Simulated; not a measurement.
PdAu:

```
Pd Au
1.0
     0.00000    2.43460    2.43460
     2.43460    0.00000    2.43460
     2.43460    2.43460    0.00000
Pd Au
1 1
Cartesian
  0.0000 0.0000 0.0000
  2.4346 2.4346 2.4346
```

The cell was built by a generator and needn't be a form met in nature.

* Program: an electronic-structure code
* Task: relaxation of cell and atoms
* Functional: B3LYP
* Potentials or basis: built-in PAW
* Cutoff: 420 eV (not typed: the program's choice for these potentials)
* k mesh: 5 × 5 × 5
* Occupations: fermi-dirac, width 0.05 eV
* Spin: no spin polarisation

At the start: volume 14.43 Å³/atom.

Q: Where does the relaxation end?

A: It ends after 10 steps and the volume is 20.02 Å³/atom (+38.7 %); space group Fm-3m (No. 225, to 0.05 Å).

Step by step:
```tsv
step	energy change (eV)	largest force (eV/Å)	volume (Å³)
1	0.0000	0.0000	28.86
2	-1.4688	0.0000	33.29
3	-1.8978	0.0000	36.76
4	-1.9764	0.0000	38.83
5	-1.9808	0.0000	39.55
6	-1.9809	0.0000	39.52
7	-2.0059	0.0000	39.52
8	-2.0077	0.0000	39.94
9	-2.0077	0.0000	40.04
10	-2.0081	0.0000	40.04
```

Final structure:
```cif
data_structure
_symmetry_space_group_name_H-M 'P 1'
_symmetry_Int_Tables_number 1
_cell_length_a 3.8401
_cell_length_b 3.8401
_cell_length_c 3.8401
_cell_angle_alpha 60.000
_cell_angle_beta 60.000
_cell_angle_gamma 60.000
_cell_volume 40.04
loop_
_atom_site_label
_atom_site_type_symbol
_atom_site_fract_x
_atom_site_fract_y
_atom_site_fract_z
_atom_site_occupancy
Pd1 Pd 0.00000 0.00000 0.00000 1
Au1 Au 0.50000 0.50000 0.50000 1
```

Caveat: the k mesh is coarse (spacing up to 0.45 Å⁻¹), so the values aren't converged, least of all with exact exchange; the volume moved by over 15 %; the plane-wave basis is chosen anew once the cell has moved, so the energies of steps on either side of that aren't comparable; the PAW data sets come from PBE, with cores solved anew for the run's functional, which leaves a small shift of forces and pressure.

Run time: the B3LYP cell relaxation behind this (2 atoms in its input) needed 1.7 min on one NVIDIA H100 GPU, with 2 threads of AMD EPYC 7R13 (Zen 3). The host was shared, and the program was a development build.
